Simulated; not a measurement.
Method: DFT PBE, scalar-relativistic, plane waves, PAW. All cells share a 420 eV cutoff and Γ-centred k meshes spaced at most about 0.3 Å⁻¹ (about 0.25 or finer for metals, 2π included). No spin polarisation.

Each guess is relaxed in cell and atoms at zero pressure, on a coarse mesh first where it starts far from rest and then on a converged one. The steps can't lower the symmetry of the start, but it can rise. Energies are static (0 K, no zero-point motion).

Two unrelaxed guesses for Al2GaP2:

A.

```
CELL_PARAMETERS angstrom
4.08538 0.00000 0.00000
-2.04269 3.53804 0.00000
0.00000 0.00000 5.65015
ATOMIC_POSITIONS crystal
Al 0.33333 0.66667 0.55686
Al 0.66667 0.33333 0.44314
Ga 0.00000 0.00000 0.00000
P 0.33333 0.66667 0.77232
P 0.66667 0.33333 0.22768
```

B.

```
CELL_PARAMETERS angstrom
3.67271 0.00000 0.00000
0.00000 3.67271 0.00000
0.00000 0.00000 7.64056
ATOMIC_POSITIONS crystal
Al 0.50000 0.50000 0.80704
Al 0.50000 0.50000 0.19296
Ga 0.00000 0.00000 0.50000
P 0.50000 0.50000 0.50000
P 0.50000 0.50000 0.00000
```

Question: Do they relax into the same structure? If not, which is lower?

Answer: No. A ends lower, by 0.67 eV/atom. A: P-3m1 at 16.3 Å³/atom → P-3m1 at 20.8 Å³/atom; B: P4/mmm at 20.6 Å³/atom → P4/mmm at 21.7 Å³/atom. Counting P atoms around Al and Ga (those within 1.25 times the shortest such distance or 1.15 times the sum of covalent radii; a plus sign parts nearer from farther groups; the shortest distance is added where it is long for a bond), the end of A has Al 3+1, Ga 6 from 3.2 Å and the end of B has Al 2, Ga 4. End of A. Conventional cell: a = 3.890 Å, c = 7.933 Å. Around Al lie 3 P at 2.37 Å, 1 P at 2.59 Å and 3 Al at 2.89 Å; around Ga lie 6 P at 3.21 Å (long contacts); P has 3 Al at 2.37 Å, 1 Al at 2.59 Å and 3 Ga at 3.21 Å. End of B. Conventional cell: a = 3.359 Å, c = 9.626 Å. Around Al lie 2 P at 2.35–2.46 Å; Ga has 4 P at 2.38 Å; P on its first site is surrounded by 4 Ga at 2.38 Å and 2 Al at 2.46 Å; 1 more site not described.

Ends held by symmetry can be saddle points. Weakly bound directions are ill-defined at this level, which has no dispersion term (P-3m1), and this can change margins and order among such cells. In P-3m1, P4/mmm an odd number of electrons in the primitive cell allows no gap without spin; a larger cell or a magnetic state could open one.
